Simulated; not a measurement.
The calculation used DFT PBE, scalar-relativistic, plane waves, PAW. All cells share a 420 eV cutoff and Γ-centred k meshes spaced at most about 0.3 Å⁻¹ (about 0.25 or finer for metals, 2π included). No spin polarisation.

These are static total energies at zero pressure.

Two forms of CuSn₅ were relaxed alike.

A.

```cif
data_structure
_symmetry_space_group_name_H-M 'P-3m1'
_symmetry_Int_Tables_number 164
_cell_length_a 3.4992
_cell_length_b 3.4992
_cell_length_c 14.3726
_cell_angle_alpha 90.000
_cell_angle_beta 90.000
_cell_angle_gamma 120.000
_cell_volume 152.41
loop_
_atom_site_label
_atom_site_type_symbol
_atom_site_symmetry_multiplicity
_atom_site_Wyckoff_symbol
_atom_site_fract_x
_atom_site_fract_y
_atom_site_fract_z
_atom_site_occupancy
Cu1 Cu 1 b 0.00000 0.00000 0.50000 1
Sn1 Sn 2 d 0.66667 0.33333 0.62790 1
Sn2 Sn 2 d 0.66667 0.33333 0.18788 1
Sn3 Sn 1 a 0.00000 0.00000 0.00000 1
```

B.

```cif
data_structure
_symmetry_space_group_name_H-M 'P-6m2'
_symmetry_Int_Tables_number 187
_cell_length_a 3.4704
_cell_length_b 3.4704
_cell_length_c 14.5880
_cell_angle_alpha 90.000
_cell_angle_beta 90.000
_cell_angle_gamma 120.000
_cell_volume 152.15
loop_
_atom_site_label
_atom_site_type_symbol
_atom_site_symmetry_multiplicity
_atom_site_Wyckoff_symbol
_atom_site_fract_x
_atom_site_fract_y
_atom_site_fract_z
_atom_site_occupancy
Cu1 Cu 1 e 0.66667 0.33333 0.00000 1
Sn1 Sn 2 h 0.33333 0.66667 0.87069 1
Sn2 Sn 1 d 0.33333 0.66667 0.50000 1
Sn3 Sn 2 i 0.66667 0.33333 0.31510 1
```

Question: Which would you expect to be lower, and how large is the difference?

Answer: A is lower, by 15 meV/atom. A has space group P-3m1 (No. 164), 25.4 Å³/atom and no gap on its mesh; B has Cu and Sn ordered on hcp sites, space group P-6m2 (No. 187), 25.4 Å³/atom and no gap. Even the lower one lies +0.10 eV/atom against the reference forms of the elements (uncorrected), so neither is stable at this level. In A, Cu has 6 Sn at 2.73 Å; Sn on a site of symmetry 3m is surrounded by 3 Cu at 2.73 Å and 9 Sn at 3.33–3.50 Å; Sn on a second site of symmetry 3m has 12 Sn at 3.33–3.50 Å; 1 more site not described. In B, around Cu lie 6 Sn at 2.75 Å and 6 Cu at 3.47 Å; Sn on a site of symmetry 3m has 3 Cu at 2.75 Å and 9 Sn at 3.37–3.47 Å; Sn on a site of symmetry -6m2 has 12 Sn at 3.36–3.47 Å; 1 more site not described. Both come from invented guesses.

For metals, differences of a few meV/atom aren't resolved. Cells relaxed within their symmetry can be saddle points.
